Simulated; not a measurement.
All numbers below come from DFT PBE, scalar-relativistic, plane waves, PAW. Settings: cutoff 420 eV, Γ-centred meshes spaced at most about 0.3 Å⁻¹, and about 0.25 Å⁻¹ or finer for metals (2π included), Gaussian smearing. Collinear spin in cells that started with moments and kept them past the coarse steps, no spin elsewhere.

These are static total energies at zero pressure.

Compare these two cells of ZnO4, each relaxed at this level.

A. (site moments Zn 0.1; O 1.4 (×4) μB)

Space group Im-3m (No. 229). a = 4.898 Å, b = 4.898 Å, c = 4.898 Å, α = 90.00°, β = 90.00°, γ = 90.00°
```
atom  site  symmetry       x       y       z
  Zn    2a      m-3m  0.0000  0.0000  0.0000
   O    8c      .-3m  0.2500  0.2500  0.2500
```

B. (site moments O 1.7, 0.5 (×3) μB)

Space group P-6m2 (No. 187). a = 4.201 Å, b = 4.201 Å, c = 4.266 Å, α = 90.00°, β = 90.00°, γ = 120.00°
```tsv
atom	site	symmetry	x	y	z
Zn	1a	-6m2	0.0000	0.0000	0.0000
O	1d	-6m2	0.3333	0.6667	0.5000
O	3j	mm2	0.5019	0.4981	0.0000
```

Question: Which is lower in energy, and by how much?

Answer: A is lower, by 188 meV/atom. A has space group Im-3m (No. 229), 11.8 Å³/atom and no gap on its mesh; B has space group P-6m2 (No. 187), 13.0 Å³/atom and no gap. Counting O atoms around Zn (those within 1.25 times the shortest such distance or 1.15 times the sum of covalent radii, 1.27 where that leaves under three), A has Zn 8 and B has Zn 6. Even the lower one lies +0.87 eV/atom against the reference forms of the elements (uncorrected), so neither is stable at this level. In A, Zn has 8 O at 2.12 Å; around O lie 2 Zn at 2.12 Å and 6 O at 2.45 Å. In B, around Zn lie 6 O at 2.10 Å; O on a site of symmetry -6m2 has 6 O at 2.46 Å (long against covalent radii, as for large ions); O on a site of symmetry mm2 is surrounded by 4 O at 2.08–2.12 Å, 2 Zn at 2.10 Å and 2 O at 2.46 Å. Both come from invented guesses. A third cell relaxed alike, in I4/mmm, lies 90 meV/atom below the lower of the two.

No dispersion correction is applied, so the spacing and binding between layers, chains or molecules are poorly described (P-6m2), and this can change margins and order among such cells. The magnetic state reached may not be the lowest. Cells relaxed within their symmetry can be saddle points. Some candidate types were left out of the draw beforehand, so a known form may be missing.

Cost: 3 of the runs behind this (PBE cell relaxation; inputs of 5 atoms) needed 71 s to 11 min of wall time each, on one thread of AMD EPYC (Zen 3). Launch command: `dft run input.yaml --threads 1 --pin off --max-ram 2560MiB --backend cpu --events-out ev --progress --plain --runs-dir out`. The hosts were shared, so the times are rough. The program was a development build.
